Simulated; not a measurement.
Level of theory: DFT PBE, scalar-relativistic, plane waves, PAW. All cells share a 420 eV cutoff and Γ-centred k meshes spaced at most about 0.3 Å⁻¹ (about 0.25 or finer for metals, 2π included). No spin polarisation in the final relaxations.

These are static total energies at zero pressure. All come from trial cells, and lower structures may exist.

**Question.** These unrelaxed guesses for BeSe3 are each relaxed within their symmetry. Order them by the energy at which they end, lowest first.
A.

```
CELL_PARAMETERS angstrom
0.00000 3.55780 3.55780
3.55780 0.00000 3.55780
3.55780 3.55780 0.00000
ATOMIC_POSITIONS crystal
Be 0.00000 0.00000 0.00000
Se 0.25000 0.25000 0.25000
Se 0.75000 0.75000 0.75000
Se 0.50000 0.50000 0.50000
```

B.

```
CELL_PARAMETERS angstrom
4.28651 0.00000 0.00000
0.00000 4.28651 0.00000
0.00000 0.00000 4.28651
ATOMIC_POSITIONS crystal
Be 0.00000 0.00000 0.00000
Se 0.00000 0.50000 0.50000
Se 0.50000 0.00000 0.50000
Se 0.50000 0.50000 0.00000
```

C.

```
CELL_PARAMETERS angstrom
4.55031 0.00000 0.00000
-2.27516 3.94069 0.00000
0.00000 0.00000 5.76175
ATOMIC_POSITIONS crystal
Be 0.00000 0.00000 0.50000
Se 0.33333 0.66667 0.50000
Se 0.66667 0.33333 0.50000
Se 0.00000 0.00000 0.00000
```

D.

```
CELL_PARAMETERS angstrom
-2.17198 2.17198 4.82901
2.17198 -2.17198 4.82901
2.17198 2.17198 -4.82901
ATOMIC_POSITIONS crystal
Be 0.50000 0.50000 0.00000
Se 0.00000 0.00000 0.00000
Se 0.75000 0.25000 0.50000
Se 0.25000 0.75000 0.50000
```

**Answer.** D (ends in I4/mmm, 0 meV/atom), C (ends in P6/mmm, 157 meV/atom), A (ends in Fm-3m, BiF3 (D0_3) type, 0.45 eV/atom), B (ends in Pm-3m, 0.56 eV/atom). Even the lowest end lies +0.26 eV/atom against the elements.

No dispersion correction is applied, so the spacing and binding between layers, chains or molecules are poorly described (I4/mmm, P6/mmm), and this can change margins and order among such cells. A magnetic state wasn't ruled out in cells without spin, among them P6/mmm, Fm-3m, Pm-3m. Cells relaxed within their symmetry can be saddle points. Some types were kept out of the candidates beforehand, so the set may lack a known form.

Timing: 4 of the runs behind this (PBE cell relaxation; inputs of 4 atoms) needed 31 s to 11 min of wall time each, on one thread of Arm Neoverse V2. Launch command: `dft run input.yaml --threads 1 --pin off --max-ram 2560MiB --backend cpu --events-out ev --progress --plain --runs-dir out`. The hosts were shared, and the program was a development build.
